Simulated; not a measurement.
Competing defect configurations in cubic perovskite LiBaF3, charge 0

Calculated with an electronic-structure code (density functional theory, PAW, plane waves); no spin–orbit coupling unless a column names it. Supercell Ba8F24Li8, charge 0, a = 7.917 Å, b = 7.917 Å, c = 7.917 Å, α = 90.00°, β = 90.00°, γ = 90.00°, the single k point (¼, ¼, ¼) without its symmetry partners. All starts hold the same atoms, so total energies compare directly. Each was relaxed with PBEsol in a fixed cell; other functionals are single points on PBEsol atoms.

Starts (places in fractions of the cell):
- start 1: Ba started on a F site and F started on a Ba site, 2.80 Å apart on the ideal sites at (0.250, 0.250, 0.500; 0.000, 0.000, 0.500)
- start 2: Ba started on a F site and F started on a Ba site, 4.85 Å apart on the ideal sites at (0.250, 0.250, 0.500; 0.000, 0.000, 0.000)

Task: Which start is likely to end lowest, and by about how much?

Result: PBEsol: start 1, by 1.33 eV over the next; r²SCAN: start 1, by 1.72 eV over the next; HSE06: start 1, by 1.48 eV over the next.

```tsv
start	PBEsol energy above the lowest (eV)	r²SCAN energy above the lowest (eV)	HSE06 energy above the lowest (eV)	moment (μB; PBEsol, HSE06)	nearest atoms at the end (Å)
start 1	0.00	0.00	0.00	0 (no spin)	F 2.22, F 2.57, F 2.57, F 2.62
start 2	1.33	1.72	1.48	0 (no spin)	F 2.28, F 2.29, F 2.33, F 2.41
```

The functionals agree on the lowest. By HSE06 the Boltzmann weight of the second against the lowest is about 3e-08 at 1000 K, before site counts and vibrations. In start 1, start 2 an atom moved over 1.2 Å, so the end is another structure than the start's name says.

Nearest atoms count from the first placed atom, else from the first vacant site. Each end is a point of small forces, not tested as a minimum, and a lower structure may exist that no start reached. The ideal cubic host may itself distort, and open points of one kind can be equal by symmetry.

Wall-clock times with 40 atoms in the input: r2SCAN single point (2 runs), 6.7 to 12 s each; HSE06 single point (2 runs), 52 to 58 s each; PBEsol relaxation (2 runs), 49 to 64 s each. They ran on 8 threads of Intel Xeon 6975P-C or Intel Xeon Platinum 8259CL. Launch command: `dft run in.yaml --threads 8 --pin off --max-ram 13300MiB --runs-dir r --events-out ev --progress --plain`. Each time covers all that its run computed. The machines were shared, so the times are rough. The program was a development build.
